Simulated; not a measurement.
# LaSe (element-swapped structure): how the settings move a relaxation

Aim: see which settings change the result for LaSe (element-swapped structure), by how much, and at what cost.

Computed with an electronic-structure code (reference: DFT PBE, plane waves, PAW, scalar-relativistic, no spin polarisation, unless a step's input says otherwise).

## Step 1: The structure to begin with

The structure is cubic, space group Fm-3m (No. 225). Conventional cell: a = 6.052 Å, b = 6.052 Å, c = 6.052 Å, α = 90.00°, β = 90.00°, γ = 90.00°. Around La (site symmetry m-3m) lie 6 Se at 3.03 Å. Se (site symmetry m-3m) is surrounded by 6 La at 3.03 Å.

Structure file:

```xyz
2
Lattice="0.0000 3.0258 3.0258 3.0258 0.0000 3.0258 3.0258 3.0258 0.0000" Properties=species:S:1:pos:R:3 pbc="T T T"
La    0.0000    0.0000    0.0000
Se    3.0258    3.0258    3.0258
```

## Step 2: Reference

Input file input.yaml:

```yaml
crystal:
  lattice:
    - [0.0, 3.025781, 3.025781]
    - [3.025781, 0.0, 3.025781]
    - [3.025781, 3.025781, 0.0]
  atoms:
    - { symbol: La, position: [0.0, 0.0, 0.0] }
    - { symbol: Se, position: [0.5, 0.5, 0.5] }
  symmetry: { tolerance: 0.0003 }
kpoints:
  mp_grid: { grid: [5, 5, 5], shift: [0, 0, 0] }
magnetization:
  spin_polarized: false
scf:
  occupations: { method: fermi_dirac, width: 0.1159 }
hamiltonian:
  pseudopotentials: { kind: paw }
  xc: pbe
basis:
  ecutwfc: 420
output:
  forces: true
  stress: true
  eigenvalues: true
relax:
  max_steps: 40
  cell: {}
```

The run is started by

```
$ dft run input.yaml --threads 1 --pin off --max-ram 2560MiB --backend cpu --events-out ev --progress --plain --runs-dir out
```

What it wrote (excerpt; [...] marks lines left out):

```text
Warning: RAYON_NUM_THREADS=1 ignored (pool sized by the plan → 1); use --threads N
[...]
Pseudopotentials: kind: paw
Pseudopotential: La, paw, valence charge 11, recommended cutoff 420 eV (normal), La.paw
Pseudopotential: Se, paw, valence charge 16, recommended cutoff 420 eV (normal), Se.paw
Functional definition: PBE
[...]
Crystal: 2 atoms, lattice volume = 55.404 Å³
Basis set: ecut = 420 eV, 1067 PW (Γ), exchange–correlation on 60×60×60 points (8 copies of the dense FFT grid, shifted against one another)
Bands: 18, of which v1, the nominal top of the filled ones, is band 14 counted from 1 (13 counted from 0)
Symmetry: 48 space group operations
Space group: Fm-3m (ITA 225), of the structure as read, at distance tolerance 1.1e-3 Å
k-points: 10 of 125
[...]
SCF iter   1: F=—  HF=-11723.191260 eV  |F-HF|=—  |Δ(HF+E_count)|=         —  Δρ=1.16e-3  dr2=7.26e-4  ethr=1.77e-3  ⟨swp⟩=4.0  Hψ=712  notcnv=0
[...]
relax step   1: F+E_penalty+E_count = -11723.19070515 eV  Δ(F+E_penalty+E_count) = +0.000e0 eV  max|allowed force component| = 6.245e-31 eV/Å  Δτ_max = 0.0000 Å  P = +2.011 GPa  Ω = 55.404 Å³  (6 SCF iters, dr2 threshold 1.00e-7 eV, accepted)
[...]
relax step   4: F+E_penalty+E_count = -11723.20015459 eV  Δ(F+E_penalty+E_count) = -2.632e-5 eV  max|allowed force component| = 3.287e-30 eV/Å  Δτ_max = 0.0000 Å  P = -0.002 GPa  Ω = 56.960 Å³  energy of the carried Pulay correction = -5.766e-5 eV  (4 SCF iters, dr2 threshold 2.25e-8 eV, accepted)
[...]
SCF converged after 6 iterations
Free energy (F): -11723.200212 eV
[...]
E sigma→0 (E₀):  -11723.173973 eV
Entropy (-TS):   -0.052478 eV (-26.239 meV/atom)
Fermi energy:    11.855108 eV
[...]
--- Forces (eV/Å), atoms counted from 1 ---
  atom   1  La     0.00000000    -0.00000000    -0.00000000
  atom   2  Se    -0.00000000     0.00000000    -0.00000000
[...]
--- Stress (GPa, compression-positive) ---
       -0.003253       0.000000      -0.000000
        0.000000      -0.003253       0.000000
       -0.000000      -0.000000      -0.003253
  P = ⅓ Tr σ = -0.0033 GPa (-0.033 kbar)
--- Band table (eV; the first three rows and the last of 10) ---
  k-point 0: bands = ["-36.5870", "-36.5870", "-36.5784", "-36.5784", "-36.5784", "-21.4302", "-5.0215", "-5.0215", "-5.0215", "-2.2174", "8.9396", "8.9396", "8.9396", "12.0222", "12.0222", "12.0222", "12.8803", "12.8847"]
[...]
--- Relaxed structure (4 steps of the walk, 4 accepted, 1 SCFs on fresh bases) ---
  F+E_penalty+E_count = -11723.20021230 eV   max|allowed force component| = 2.630e-30 eV/Å   (the final SCF, on the basis selected at the relaxed cell)
  cell:  # Å, volume = 56.9605 Å³
    - [1.042958964090309e-33, 3.0538514012491853, 3.0538514012491853]
    - [3.0538514012491853, 3.041300171064626e-34, 3.0538514012491853]
    - [3.0538514012491853, 3.0538514012491853, -1.0955049870725517e-33]
  atoms:
    - { symbol: La, position: [-1.4586612368468207e-35, 2.652111339722016e-36, 1.32605566986088e-35] }
    - { symbol: Se, position: [0.5, 0.5, 0.5] }
```

It took 2.3 s on 1 thread of AMD EPYC 9R45 (Zen 5), shared host; peak memory 0.36 GiB.

## Step 3: Changed: scf.algorithm density_mixing

input.yaml: that of step 2 with these lines changed.

```diff
@@ -15,2 +15,3 @@
   occupations: { method: fermi_dirac, width: 0.1159 }
+  algorithm: density_mixing
 hamiltonian:
@@ -24,2 +25,6 @@
   eigenvalues: true
+  write_density: true
+  write_potential: true
+  elf: true
+  volumetric_format: npy
 relax:
```

The run is started by

```
$ dft run input.yaml --threads 1 --pin off --max-ram 2560MiB --backend cpu --events-out ev --progress --plain --runs-dir out
```

What it wrote (excerpt; [...] marks lines left out):

```text
Warning: RAYON_NUM_THREADS=1 ignored (pool sized by the plan → 1); use --threads N
[...]
Pseudopotentials: kind: paw
Pseudopotential: La, paw, valence charge 11, recommended cutoff 420 eV (normal), La.paw
Pseudopotential: Se, paw, valence charge 16, recommended cutoff 420 eV (normal), Se.paw
Functional definition: PBE
[...]
Crystal: 2 atoms, lattice volume = 55.404 Å³
Basis set: ecut = 420 eV, 1067 PW (Γ), exchange–correlation on 60×60×60 points (8 copies of the dense FFT grid, shifted against one another)
Bands: 18, of which v1, the nominal top of the filled ones, is band 14 counted from 1 (13 counted from 0)
Symmetry: 48 space group operations
Space group: Fm-3m (ITA 225), of the structure as read, at distance tolerance 1.1e-3 Å
k-points: 10 of 125
[...]
SCF iter   1: F=—  HF=-11723.191260 eV  |F-HF|=—  |Δ(HF+E_count)|=         —  Δρ=1.16e-3  dr2=7.26e-4  ethr=1.77e-3  ⟨swp⟩=4.0  Hψ=712  notcnv=0
[...]
       -0.003255      -0.000000      -0.000000
       -0.000000      -0.003255      -0.000000
       -0.000000      -0.000000      -0.003255
  P = ⅓ Tr σ = -0.0033 GPa (-0.033 kbar)
--- Band table (eV; the first three rows and the last of 10) ---
  k-point 0: bands = ["-36.5870", "-36.5870", "-36.5784", "-36.5784", "-36.5784", "-21.4302", "-5.0215", "-5.0215", "-5.0215", "-2.2174", "8.9396", "8.9396", "8.9396", "12.0222", "12.0222", "12.0222", "12.8803", "12.8847"]
[...]
--- Relaxed structure (4 steps of the walk, 4 accepted, 1 SCFs on fresh bases) ---
  F+E_penalty+E_count = -11723.20021230 eV   max|allowed force component| = 1.446e-30 eV/Å   (the final SCF, on the basis selected at the relaxed cell)
  cell:  # Å, volume = 56.9605 Å³
    - [-4.253001607984365e-34, 3.053851431853569, 3.053851431853569]
    - [3.053851431853569, -3.504618814056833e-34, 3.053851431853569]
    - [3.053851431853569, 3.053851431853569, 7.771277330589157e-35]
  atoms:
    - { symbol: La, position: [-8.619361854094287e-36, 1.6575695873258395e-35, 2.0553862882839876e-35] }
    - { symbol: Se, position: [0.5, 0.5, 0.5] }
```

It took 2.5 s on 1 thread of AMD EPYC 9R45 (Zen 5), shared host; peak memory 0.37 GiB.

Energy and cycle count are those of the reference, so the change (solver) left the result and the number of cycles as they were.

## Step 4: Changing settings: hubbard.sites [{species: La, l: f, u_eff: 8.0}], hubbard.double_counting fll

input.yaml: that of step 2 with these lines changed.

```diff
@@ -18,2 +18,3 @@
   xc: pbe
+  hubbard: { sites: [{ species: La, l: f, u_eff: 8.0 }], double_counting: fll }
 basis:
```

The run is started by

```
$ dft run input.yaml --threads 1 --pin off --max-ram 2560MiB --backend cpu --events-out ev --progress --plain --runs-dir out
```

What it wrote (excerpt; [...] marks lines left out):

```text
Warning: RAYON_NUM_THREADS=1 ignored (pool sized by the plan → 1); use --threads N
La: projections on atomic orbitals take those of the free atom [Kr 4d10] 4f0 5s2 5p6 5d1 6s2, of charge +0.00 (hamiltonian.pseudopotentials.projection_atoms); the dataset's partial waves leave at most 1.9e-5 of an orbital's norm unspanned inside its sphere
Se: projections on atomic orbitals take those of the free atom [Ar] 3d10 4s2 4p4, of charge +0.00 (hamiltonian.pseudopotentials.projection_atoms); the dataset's partial waves leave at most 2.3e-6 of an orbital's norm unspanned inside its sphere
[...]
Pseudopotentials: kind: paw
Pseudopotential: La, paw, valence charge 11, recommended cutoff 420 eV (normal), La.paw
Pseudopotential: Se, paw, valence charge 16, recommended cutoff 420 eV (normal), Se.paw
Functional definition: PBE
[...]
Crystal: 2 atoms, lattice volume = 55.404 Å³
[...]
  atom   1  La     0.00000000    -0.00000000    -0.00000000
  atom   2  Se    -0.00000000     0.00000000     0.00000000
[...]
--- Stress (GPa, compression-positive) ---
        0.031221      -0.000000      -0.000000
       -0.000000       0.031221      -0.000000
       -0.000000      -0.000000       0.031221
  P = ⅓ Tr σ = 0.0312 GPa (0.312 kbar)
--- Band table (eV; the first three rows and the last of 10) ---
[... band rows left out ...]
[...]
Occupation matrices written to <dir>
--- Relaxed structure (4 steps of the walk, 4 accepted, 1 SCFs on fresh bases) ---
  F+E_penalty+E_count = -11722.70898739 eV   max|allowed force component| = 1.775e-30 eV/Å   (the final SCF, on the basis selected at the relaxed cell)
  cell:  # Å, volume = 58.2588 Å³
    - [3.054321863952579e-34, 3.0768804853706286, 3.0768804853706286]
    - [3.0768804853706286, -1.9107645123358537e-35, 3.0768804853706286]
    - [3.0768804853706286, 3.0768804853706286, -1.9397780701836035e-35]
  atoms:
    - { symbol: La, position: [-2.2542946387647613e-35, 1.0608445358902949e-35, 2.1216890717787322e-35] }
    - { symbol: Se, position: [0.5, 0.5, 0.5] }
```

Run time: 3.8 s. Hardware: 1 thread of AMD EPYC 9R45 (Zen 5), shared host; peak memory 0.38 GiB.

Changing the Hubbard U moves the energy by +245.6 meV/atom, and the final volume goes from 56.96 to 58.26 Å³. The U term adds an energy of its own, so the shift says nothing about which run is better. Cost: 30 SCF cycles against 29, 3.8 s against 2.3 s.

## Step 5: Changing settings: mp_grid.grid [8, 8, 8], xc pbesol

input.yaml: that of step 2 with these lines changed.

```diff
@@ -10,3 +10,3 @@
 kpoints:
-  mp_grid: { grid: [5, 5, 5], shift: [0, 0, 0] }
+  mp_grid: { grid: [8, 8, 8], shift: [0, 0, 0] }
 magnetization:
@@ -17,3 +17,3 @@
   pseudopotentials: { kind: paw }
-  xc: pbe
+  xc: pbesol
 basis:
```

The run is started by

```
$ dft run input.yaml --threads 1 --pin off --max-ram 2560MiB --backend cpu --events-out ev --progress --plain --runs-dir out
```

What it wrote (excerpt; [...] marks lines left out):

```text
Warning: RAYON_NUM_THREADS=1 ignored (pool sized by the plan → 1); use --threads N
[...]
Pseudopotentials: kind: paw
Pseudopotential: La, paw, valence charge 11, recommended cutoff 420 eV (normal), La.paw
Pseudopotential: Se, paw, valence charge 16, recommended cutoff 420 eV (normal), Se.paw
Functional definition: PBEsol
[...]
Crystal: 2 atoms, lattice volume = 55.404 Å³
Basis set: ecut = 420 eV, 1067 PW (Γ), exchange–correlation on 60×60×60 points (8 copies of the dense FFT grid, shifted against one another)
Bands: 18, of which v1, the nominal top of the filled ones, is band 14 counted from 1 (13 counted from 0)
Symmetry: 48 space group operations
Space group: Fm-3m (ITA 225), of the structure as read, at distance tolerance 1.1e-3 Å
k-points: 29 of 512
[...]
SCF iter   1: F=—  HF=-11589.563007 eV  |F-HF|=—  |Δ(HF+E_count)|=         —  Δρ=2.17e-3  dr2=3.75e-3  ethr=1.77e-3  ⟨swp⟩=4.0  Hψ=2056  notcnv=0
[...]
       -0.030741       0.000000      -0.000000
        0.000000      -0.030741       0.000000
       -0.000000       0.000000      -0.030741
  P = ⅓ Tr σ = -0.0307 GPa (-0.307 kbar)
--- Band table (eV; the first three rows and the last of 29) ---
  k-point 0: bands = ["-36.2066", "-36.2066", "-36.1969", "-36.1969", "-36.1969", "-20.8531", "-4.4263", "-4.4263", "-4.4263", "-1.8793", "9.3688", "9.3688", "9.3688", "12.3839", "12.3839", "12.3839", "13.3141", "13.3141"]
[...]
--- Relaxed structure (3 steps of the walk, 2 accepted, 1 SCFs on fresh bases) ---
  F+E_penalty+E_count = -11589.56392414 eV   max|allowed force component| = 1.775e-30 eV/Å   (the final SCF, on the basis selected at the relaxed cell)
  cell:  # Å, volume = 54.6309 Å³
    - [2.8024546180925743e-34, 3.011638279867569, 3.011638279867569]
    - [3.011638279867569, 1.019074406579118e-34, 3.011638279867569]
    - [3.011638279867569, 3.011638279867569, -1.7833802115134566e-34]
  atoms:
    - { symbol: La, position: [4.510874532185512e-49, -4.81709577980124e-49, -4.605096454528812e-49] }
    - { symbol: Se, position: [0.5, 0.5, 0.5] }
```

Run time: 3.7 s. Hardware: 1 thread of AMD EPYC 9R45 (Zen 5), shared host; peak memory 0.4 GiB.

A change of functional puts the total energy on another scale; the final volume goes from 56.96 to 54.63 Å³. The k-point mesh changed too. Cost: 24 SCF cycles against 29, 3.7 s against 2.3 s.

## Step 6: Variant: dr2_threshold 1.0e-06

input.yaml: that of step 2 with these lines changed.

```diff
@@ -15,2 +15,3 @@
   occupations: { method: fermi_dirac, width: 0.1159 }
+  convergence: { dr2_threshold: 1.0e-06 }
 hamiltonian:
```

The run is started by

```
$ dft run input.yaml --threads 1 --pin off --max-ram 2560MiB --backend cpu --events-out ev --progress --plain --runs-dir out
```

What it wrote (excerpt; [...] marks lines left out):

```text
Warning: scf.convergence.dr2_threshold = 1e-6 eV is looser than this run's default, which is 1e-7 eV or tighter. The error in the forces grows as the threshold's square root, so leave the key out unless less accurate forces are enough
Warning: relax.cell: scf.convergence.dr2_threshold = 1e-6 eV is looser than the 2e-10 eV advised for a relaxation that steers and ends on the stress (1e-10 eV for each atom of the cell: 2). What an SCF threshold leaves in a stress goes as its square root, and in the free energy as the [...]
Warning: RAYON_NUM_THREADS=1 ignored (pool sized by the plan → 1); use --threads N
[...]
Pseudopotentials: kind: paw
Pseudopotential: La, paw, valence charge 11, recommended cutoff 420 eV (normal), La.paw
Pseudopotential: Se, paw, valence charge 16, recommended cutoff 420 eV (normal), Se.paw
Functional definition: PBE
[...]
Crystal: 2 atoms, lattice volume = 55.404 Å³
Basis set: ecut = 420 eV, 1067 PW (Γ), exchange–correlation on 60×60×60 points (8 copies of the dense FFT grid, shifted against one another)
Bands: 18, of which v1, the nominal top of the filled ones, is band 14 counted from 1 (13 counted from 0)
[...]
Entropy (-TS):   -0.052478 eV (-26.239 meV/atom)
Fermi energy:    11.855008 eV
[...]
--- Forces (eV/Å), atoms counted from 1 ---
  atom   1  La     0.00000000    -0.00000000    -0.00000000
  atom   2  Se    -0.00000000     0.00000000     0.00000000
[...]
--- Stress (GPa, compression-positive) ---
       -0.003602       0.000000      -0.000000
       -0.000000      -0.003602       0.000000
       -0.000000      -0.000000      -0.003602
  P = ⅓ Tr σ = -0.0036 GPa (-0.036 kbar)
--- Band table (eV; the first three rows and the last of 10) ---
  k-point 0: bands = ["-36.5872", "-36.5872", "-36.5786", "-36.5786", "-36.5786", "-21.4304", "-5.0217", "-5.0217", "-5.0217", "-2.2174", "8.9395", "8.9395", "8.9395", "12.0221", "12.0221", "12.0221", "12.8802", "12.8846"]
[...]
--- Relaxed structure (4 steps of the walk, 4 accepted, 1 SCFs on fresh bases) ---
  F+E_penalty+E_count = -11723.20021228 eV   max|allowed force component| = 7.100e-30 eV/Å   (the final SCF, on the basis selected at the relaxed cell)
  cell:  # Å, volume = 56.9608 Å³
    - [5.716370512230939e-34, 3.053857108791994, 3.053857108791994]
    - [3.053857108791994, 5.8437547874009306e-34, 3.053857108791994]
    - [3.053857108791994, 3.053857108791994, -2.675070317270185e-34]
  atoms:
    - { symbol: La, position: [-6.630278349316404e-36, 1.7238723708201302e-35, 2.254294638764948e-35] }
    - { symbol: Se, position: [0.5, 0.5, 0.5] }
```

Wall time 2.3 s (1 thread of AMD EPYC 9R45 (Zen 5), shared host); peak memory 0.36 GiB.

Same state: the changed convergence setting leaves the energy within 0.5 meV/atom. Cost: 24 SCF cycles against 29.

## Step 7: Comparison

| run | ending | energy change | pressure (GPa) | gap (eV) | force (eV/Å) | cycles | time |
| --- | --- | --- | --- | --- | --- | --- | --- |
| reference | converged | 0 | 0.0 | 0.00 | 0.00 | 29 | 2.3 s |
| 1: scf.algorithm density_mixing | converged | 0.0 meV/atom | 0.0 | 0.00 | 0.00 | 29 | 2.5 s |
| 2: hubbard.sites [{species: La, l: f, u_eff: 8.0}], hubbard.double_counting fll | converged | +245.6 meV/atom (U changed: no physical gain or loss) | 0.0 | 0.00 | 0.00 | 30 | 3.8 s |
| 3: mp_grid.grid [8, 8, 8], xc pbesol | converged | not comparable | 0.0 | 0.00 | 0.00 | 24 | 3.7 s |
| 4: dr2_threshold 1.0e-06 | converged | 0.0 meV/atom | 0.0 | 0.00 | 0.00 | 24 | 2.3 s |

Times don't compare one to one where runs were asked for different outputs or read a saved state (see the inputs); cycles may leave out searches for a lower state.

What this shows: Of the converged runs whose energies compare with the reference's, none moves it noticeably. A changed U is a change of model: its shifts are not errors of convergence.

Caveats on the reference run: it is run without spin, though an odd electron count or open d shells could carry moments; its mesh is coarse for a cell with so small a gap or none.
